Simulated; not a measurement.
# Relaxing Si3As

Theory: DFT PBE, scalar-relativistic, plane waves, PAW. Cutoff 420 eV, Γ-centred k mesh, Gaussian smearing, no spin polarisation in the final step.

Si3As was placed on the anti-BiF3 (D0_3) structure type (Fm-3m, No. 225), with As in place of Bi, Si in place of F, at a guessed volume.

```xyz
4
Lattice="0.0000 3.3441 3.3441 3.3441 0.0000 3.3441 3.3441 3.3441 0.0000" Properties=species:S:1:pos:R:3 pbc="T T T"
Si    3.3441    3.3441    3.3441
Si    1.6721    1.6721    1.6721
Si    5.0162    5.0162    5.0162
As    0.0000    0.0000    0.0000
```

Cell and atoms relax at zero pressure; the relaxation can't lower the symmetry of the start. After a coarse first stage the cell is made exact in the group found at 0.06 Å.

Formation energies are uncorrected and refer to the elements' standard structures at the same level.

(1) Describe the relaxed structure.

(2) What are its volume, energy, density and gap?

Answers

(1) It keeps Fm-3m (No. 225). The result has the BiF3 (D0_3) structure. Conventional cell: a = 6.333 Å. Si on Wyckoff site b (1 atom of the primitive cell) is coordinated by 8 Si at 2.74 Å and 6 As at 3.17 Å; Si on Wyckoff site c (2 atoms of the primitive cell) has 4 As at 2.74 Å, 4 Si at 2.74 Å and 6 Si at 3.17 Å; As has 8 Si at 2.74 Å and 6 Si at 3.17 Å.

Space group Fm-3m (No. 225). a = 6.333 Å, b = 6.333 Å, c = 6.333 Å, α = 90.00°, β = 90.00°, γ = 90.00°
```json
{"atom": "Si", "site": "4b", "symmetry": "m-3m", "x": "0.5000", "y": "0.0000", "z": "0.0000"}
{"atom": "Si", "site": "8c", "symmetry": "-43m", "x": "0.2500", "y": "0.7500", "z": "0.7500"}
{"atom": "As", "site": "4a", "symmetry": "m-3m", "x": "0.0000", "y": "0.0000", "z": "0.0000"}
```

(2) The volume per atom is 15.87 Å³ and the density is 4.16 g/cm³. The energy over the elements is 0.56 eV/atom and the gap on the 12×12×12 mesh is 0 eV (a metal).

The final run used a 12×12×12 mesh on its 4-atom cell and 0.10 eV smearing. The k mesh leaves about 4 meV/atom of noise in metals. Symmetry constrained the relaxation, so the result can be a saddle point. The steps took of the order of 30 core-seconds in all.

Cost: 4 runs of about 0.53 core-minutes in all, on Intel Xeon 6975P-C (Granite Rapids) (shared hosts).